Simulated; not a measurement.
**Levels of theory for BeCdO₂ (ordering on zincblende)**

All numbers come from an electronic-structure code. All values are calculated for a non-magnetic cell, which may be hypothetical.

The cell is an ordered 4-atom cell of BeCdO₂ on the zincblende lattice (P-4m2); cell and atoms were relaxed with r2SCAN. The symmetry is P-4m2 (No. 115, tetragonal); a = 2.983 Å, c = 4.816 Å in the conventional setting, 10.71 Å³ an atom. Around Be lie 4 O at 1.71 Å; around O lie 2 Be at 1.71 Å and 2 Cd at 2.17 Å; around Cd lie 4 O at 2.17 Å.

```cif
data_structure
_symmetry_space_group_name_H-M 'P-4m2'
_symmetry_Int_Tables_number 115
_cell_length_a 2.9825
_cell_length_b 2.9825
_cell_length_c 4.8164
_cell_angle_alpha 90.000
_cell_angle_beta 90.000
_cell_angle_gamma 90.000
_cell_volume 42.85
loop_
_atom_site_label
_atom_site_type_symbol
_atom_site_symmetry_multiplicity
_atom_site_Wyckoff_symbol
_atom_site_fract_x
_atom_site_fract_y
_atom_site_fract_z
_atom_site_occupancy
Be1 Be 1 a 0.00000 0.00000 0.00000 1
O1 O 2 g 0.00000 0.50000 0.17303 1
Cd1 Cd 1 c 0.50000 0.50000 0.50000 1
```

Relaxed lattice by functional, symmetry kept:
```json
{"functional": "PBE", "k mesh": "8×8×6", "a (Å)": "3.017", "c (Å)": "4.852", "volume (Å³/atom)": "11.04"}
{"functional": "r2SCAN", "k mesh": "8×8×6", "a (Å)": "2.983", "c (Å)": "4.816", "volume (Å³/atom)": "10.71"}
```

Band edges at fixed r2SCAN geometry:
```
  level  k mesh  gap (eV)    kind  edges  least direct gap (eV)        rough cost
    PBE   8×8×6      1.00  direct      Γ                   1.00   10 core-seconds
PBE+SOC   8×8×6      1.00  direct      Γ                   1.00   40 core-seconds
 r2SCAN   8×8×6      1.41  direct      Γ                   1.41   18 core-seconds
  HSE06   6×6×4      2.43  direct      Γ                   2.43  120 core-seconds
   PBE0   6×6×4      3.14  direct      Γ                   3.14    2 core-minutes
```
PBE, PBE+SOC: smearing of 0.02 eV; the others have fixed occupations.
Wave cutoffs: 420 eV, 500 eV (r2SCAN).
Costs come from shared machines and give only the order; PBE's includes the band path. The runs had 2 threads of Arm Neoverse V1, on a shared host.

The HSE06 gap is direct at Γ: 2.43 eV. Spin-orbit coupling changes the PBE gap by 0.00 eV, to 1.00 eV.

r2SCAN covers 29 % of the step from PBE to HSE06, while HSE06 needs about 7 times r2SCAN's cost (on a coarser mesh). For gaps to 0.1 eV, spin-orbit coupling (up to 0.01 eV here) can be left out. Among these functionals the gap stays direct.

r2SCAN (ground state on 8×8×4): ε∞: 4.34 along x and y, 4.71 along z. Born charges, averaged over directions: Be +2.01, O -2.08, Cd +2.15 e.

Only the levels marked +SOC include spin-orbit coupling.

The meshes of the hybrids are coarse, so their gaps aren't converged to the digits shown.
